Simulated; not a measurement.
All numbers below come from an electronic-structure code, DFT PBE, scalar-relativistic, plane waves, PAW. Cutoff 420 eV, Γ-centred meshes of about 0.25 Å⁻¹ or finer for metals and 0.3 Å⁻¹ for insulators (2π included), Gaussian smearing. No spin polarisation.

Temperature and zero-point effects are left out.

Two forms of Al3Ru2 were relaxed alike.

A. Space group P4/mbm (No. 127), tetragonal, a = 6.423 Å, c = 3.651 Å. Around Al on a site of symmetry 4/m lie 4 Ru at 2.44 Å and 8 Al at 3.05 Å; Al on a site of symmetry m2m is surrounded by 6 Ru at 2.56–2.67 Å, 1 Al at 2.75 Å and 4 Al at 3.05 Å; Ru has 8 Al at 2.44–2.67 Å and 1 Ru at 2.75 Å.

B. Space group P4/m (No. 83), tetragonal, a = 6.706 Å, c = 3.092 Å. Al on a site of symmetry m has 6 Ru at 2.55–2.58 Å, 4 Al at 2.71–2.87 Å, 2 Al at 3.09 Å and 2 Al at 3.28 Å; around Al on a site of symmetry 4/m lie 8 Ru at 2.69 Å, 4 Al at 2.87 Å and 2 Al at 3.09 Å; around Al on a second site of symmetry 4/m lie 8 Al at 2.79 Å, 4 Ru at 2.86 Å and 2 Al at 3.09 Å; around Ru lie 8 Al at 2.55–2.69 Å, 1 Al at 2.86 Å and 5 Ru at 3.09–3.11 Å.

Question: Which form is favoured at zero pressure, and by what margin per atom?

Answer: B is lower, by 132 meV/atom. A has space group P4/mbm (No. 127), 15.1 Å³/atom and no gap on its mesh; B has space group P4/m (No. 83), 13.9 Å³/atom and no gap. Counting all near atoms (those within 1.25 times the shortest distance at each site; a plus sign parts nearer from farther groups; a slash parts the counts of unlike sites), A has Al 7+4/4+8, Ru 9 and B has Al 12/14, Ru 14. The denser one is the lower, and pressure would at first widen the difference. Both come from trial cells of a structure search, whose lowest cell (I4/mmm, 13.8 Å³/atom) lies 55 meV/atom below the lower of the two.

Trial moments fell under 0.15 μB along the way in P4/mbm and P4/m; another start might hold them. With atoms moved at random, B came back. A had no clear such test and can be a saddle point. Some structure types and database cells were kept out of the candidates from the start, so a known form may be missing.

Wall-clock times, where recorded: PBE single point (2 runs, 10 atoms), 39 to 46 s each; PBE cell relaxation (3 runs, 5 to 10 atoms), 99 s to 2.5 min each. They ran on one thread of Intel Xeon Platinum 8488C (Sapphire Rapids). Launch command: `dft run input.yaml --threads 1 --pin off --max-ram 2560MiB --backend cpu --events-out ev --progress --plain --runs-dir out`. This isn't a like-for-like benchmark. The hosts were shared, so the times are rough. The program was a development build.
